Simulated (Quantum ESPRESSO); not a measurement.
Something may be wrong with this Quantum ESPRESSO 7.5 calculation of RuS.

The input pw.in:

```
&CONTROL
  calculation = 'scf'
  prefix = 'pwscf'
  outdir = './tmp'
  pseudo_dir = './pseudo'
  tprnfor = .true.
  tstress = .true.
  disk_io = 'nowf'
/
&SYSTEM
  ibrav = 0
  nat = 4
  ntyp = 4
  ecutwfc = 36
  ecutrho = 216
  nbnd = 34
  occupations = 'smearing'
  smearing = 'gaussian'
  degauss = 0.00367493
  nspin = 2
  starting_magnetization(1) = 0.25
  starting_magnetization(2) = 0
  starting_magnetization(3) = -0.25
  starting_magnetization(4) = -0
/
&ELECTRONS
  conv_thr = 1.6d-07
  electron_maxstep = 50
  mixing_beta = 0.002
  mixing_ndim = 1
/
ATOMIC_SPECIES
Ru1  101.0700 Ru.GGA_PBE-JTH.UPF
S1    32.0600 S.GGA_PBE-JTH.UPF
Ru2  101.0700 Ru.GGA_PBE-JTH.UPF
S2    32.0600 S.GGA_PBE-JTH.UPF
CELL_PARAMETERS angstrom
   3.3689683200    0.0000000000    3.2879461700
  -1.6844841600    2.9176121500    0.0000000000
  -3.3689683200    0.0000000000    3.2879461700
ATOMIC_POSITIONS crystal
Ru1    0.0000000000    0.0000000000    0.0000000000
S1     0.5833333333    0.3333333333    0.9166666667
Ru2    0.5000000000    0.0000000000    0.5000000000
S2     0.0833333333    0.3333333333    0.4166666667
K_POINTS automatic
4 4 4 0 0 0
HUBBARD {ortho-atomic}
U Ru1-4d 4.0
U Ru2-4d 4.0
```

Potentials or basis: JTH 2.0 PBE.

Launch:

```sh
$ OMP_NUM_THREADS=1 pw.x -in pw.in > pw.out
```

pw.out:

```text
This program is part of the open-source Quantum ESPRESSO suite
     for quantum simulation of materials; please cite
         "P. Giannozzi et al., J. Phys.:Condens. Matter 21 395502 (2009);
         "P. Giannozzi et al., J. Phys.:Condens. Matter 29 465901 (2017);
         "P. Giannozzi et al., J. Chem. Phys. 152 154105 (2020);
     in publications or presentations arising from this work. More details at

     file Ru.GGA_PBE-JTH.UPF: wavefunction(s)  5S 4P 0P 4D 0D renormalized
     file S.GGA_PBE-JTH.UPF: wavefunction(s)  3S 0S 3P 0P renormalized
     file Ru.GGA_PBE-JTH.UPF: wavefunction(s)  5S 4P 0P 4D 0D renormalized
     file S.GGA_PBE-JTH.UPF: wavefunction(s)  3S 0S 3P 0P renormalized
     Message from routine setup:
     using ibrav=0 with symmetry is DISCOURAGED, use correct ibrav instead

     G-vector sticks info
     --------------------
     sticks:   dense  smooth     PW     G-vecs:    dense   smooth      PW
     Sum         897     603    191                23351    12683    2225

     Using Slab Decomposition

     bravais-lattice index     =            0
     lattice parameter (alat)  =       8.8959  a.u.
[... 244 lines left out ...]
      -0.499 -0.030  0.865  0.037  0.006
       0.864  0.053  0.500  0.021  0.003
      -0.053  0.864  0.022 -0.487 -0.112
       0.030 -0.499  0.037 -0.843 -0.194
     occupation matrix ns (before diag.):
       0.953 -0.000 -0.000 -0.000 -0.000
      -0.000  0.936  0.004 -0.000 -0.000
      -0.000  0.004  0.931  0.000 -0.000
      -0.000 -0.000  0.000  0.941  0.006
[... 35 lines left out ...]
     eigenvalues:
       0.930  0.937  0.939  0.950  0.953
     eigenvectors (columns):
       0.000  0.005 -0.000  0.048 -0.999
      -0.497  0.866 -0.057 -0.009  0.004
       0.860  0.500  0.100 -0.005  0.002
       0.100 -0.005 -0.860 -0.499 -0.024
      -0.057 -0.009  0.497 -0.865 -0.041
     occupation matrix ns (before diag.):
       0.953 -0.000 -0.000  0.000  0.000
      -0.000  0.935  0.003  0.000 -0.000
      -0.000  0.003  0.932 -0.001  0.000
       0.000  0.000 -0.001  0.942  0.005
       0.000 -0.000  0.000  0.005  0.947

     Number of occupied Hubbard levels =   12.6757

     negative rho (up, down):  5.307E-02 5.308E-02

     total energy              =    -995.28828077 Ry
     estimated scf accuracy    <       0.45194545 Ry
[... 589 lines left out ...]
     total magnetization       =     0.01 Bohr mag/cell
     absolute magnetization    =     5.34 Bohr mag/cell

     End of self-consistent calculation

     convergence NOT achieved after  50 iterations: stopping

=------------------------------------------------------------------------------=
   JOB DONE.
=------------------------------------------------------------------------------=
```

Task: How did it end, and where is the flaw?

Result: No converged result was reached. The input holds a flaw that was put in on purpose: mixing far too weak (mixing_beta = 0.002; mixing_ndim = 1).

Time and hardware: the PBE+U single point behind this (4 atoms in its input) lasted 2.9 min of wall time on one thread of AMD EPYC 7R43 (Zen 3). The host was shared with other jobs.
